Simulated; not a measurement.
Cu Kα1 powder pattern (kinematic, no thermal factors).
2θ (°) (relative intensity): 12.30 (2), 28.46 (23), 31.11 (68), 37.51 (5), 38.07 (100), 47.75 (59), 50.41 (61), 58.90 (2), 59.23 (5), 60.43 (9), 64.49 (5), 64.80 (8), 64.88 (19), 71.96 (16), 72.25 (4), 81.15 (2), 81.43 (2), 82.48 (7), 86.38 (21), 86.45 (16), 87.01 (5)

The pattern is computed from a structure relaxed with the program, DFT PBE, scalar-relativistic, plane waves, PAW. No spin polarisation. Its elements are Si, Ti.

Give the structure.

Ti$_{2}$Si$_{3}$.
Space group P-3m1 (No. 164). a = 3.618 Å, b = 3.618 Å, c = 7.188 Å, α = 90.00°, β = 90.00°, γ = 120.00°
```json
{"atom": "Ti", "site": "2d", "symmetry": "3m.", "x": "0.6667", "y": "0.3333", "z": "0.8050"}
{"atom": "Si", "site": "2d", "symmetry": "3m.", "x": "0.6667", "y": "0.3333", "z": "0.4205"}
{"atom": "Si", "site": "1a", "symmetry": "-3m.", "x": "0.0000", "y": "0.0000", "z": "0.0000"}
```

A pattern alone doesn't exclude other cells with like lines; this is the one computed.

The cell was found from a structure generator's guess, not taken from experiment.

Wall-clock times with 5 atoms in the input, where recorded: PBE cell relaxation, 1.8 min; PBE single point, 4.3 min. They ran on one thread of Intel Xeon at 2.5 GHz (Skylake/Cascade Lake). The times give a sense of scale, and aren't a controlled comparison. The hosts were shared, and the program was a development build.
